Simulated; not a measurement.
RbCl in the CsCl-type structure, relaxed with r2SCAN, was run under altered settings. All numbers are computed, without spin polarisation but where a row says otherwise.

```
Rb Cl
1.0
     3.93245    0.00000    0.00000
     0.00000    3.93245    0.00000
     0.00000    0.00000    3.93245
Rb Cl
1 1
Direct
  0.00000 0.00000 0.00000
  0.50000 0.50000 0.50000
```

The base run's other keys:
```yaml
kpoints:
  mp_grid: { grid: [4, 4, 4] }
hamiltonian:
  xc: hse06
scf:
  occupations: { method: fixed }
  n_extra_bands: 4
```

It takes 10 iterations with 1213 plane waves at 420 eV and 10 k points, and leaves a mean stress of +0.56 GPa. The gap over this mesh is 6.323 eV. It ran on 4 threads of Arm Neoverse N1 (shared host).

Outcomes, with energy and stress as changes against the base:

| setting | outcome | ΔF (meV/atom) | Δ mean stress (GPa) | gap on the mesh (eV) | iterations | wall time |
| --- | --- | --- | --- | --- | --- | --- |
| PBE hybrid, exx coeff 0.75, unscreened | converged | – | -1.1 | 11.332 | 13 | 9.2 s |
| PBE hybrid, exx coeff 0.15, unscreened | converged | – | +0.1 | 6.215 | 9 | 8 s |
| PBE hybrid, exx coeff 1.0, omega 0.1 1/Å | converged | – | -1.4 | 12.018 | 15 | 10 s |
| PBE hybrid, exx coeff 0.2, omega 0.3 1/Å | converged | – | +0.1 | 5.858 | 8 | 7.7 s |
| scf.occupations: fermi_dirac 0.001 | converged | 0.0 | 0.0 | 6.323 | 10 | 8.3 s |

A dash marks a value that wasn't obtained or can't be compared. Stress is positive in compression. The base took 7.5 s.

- PBE hybrid, exx coeff 0.75, unscreened. That is 75 % exact exchange, at all ranges, against HSE06's 25 % screened at 0.208 1/Å. The mean stress moves by -1.1 GPa and the gap on the mesh by +5.008 eV (to 11.332). Totals of different functionals aren't comparable.
- PBE hybrid, exx coeff 0.15, unscreened. That is 15 % exact exchange, at all ranges, against HSE06's 25 % screened at 0.208 1/Å. The mean stress moves by +0.1 GPa and the gap on the mesh by -0.108 eV (to 6.215). Totals of different functionals aren't comparable.
- PBE hybrid, exx coeff 1.0, omega 0.1 1/Å. That is 100 % exact exchange, screened with ω = 0.1 1/Å, against HSE06's 25 % screened at 0.208 1/Å. The mean stress moves by -1.4 GPa and the gap on the mesh by +5.694 eV (to 12.018). Totals of different functionals aren't comparable. The program warns that on this mesh the truncation of the exchange isn't bounded, so part of the change can be an error of the mesh.
- PBE hybrid, exx coeff 0.2, omega 0.3 1/Å. That is 20 % exact exchange, screened with ω = 0.3 1/Å, against HSE06's 25 % screened at 0.208 1/Å. The mean stress moves by +0.1 GPa and the gap on the mesh by -0.465 eV (to 5.858). Totals of different functionals aren't comparable.

Within 1 meV an atom, 0.1 GPa and 0.005 eV of the base stay: scf.occupations: fermi_dirac 0.001.

The stress of a hybrid is loosely converged in these runs.

The meshes of the hybrids are coarse, so their gaps aren't converged to the digits shown.
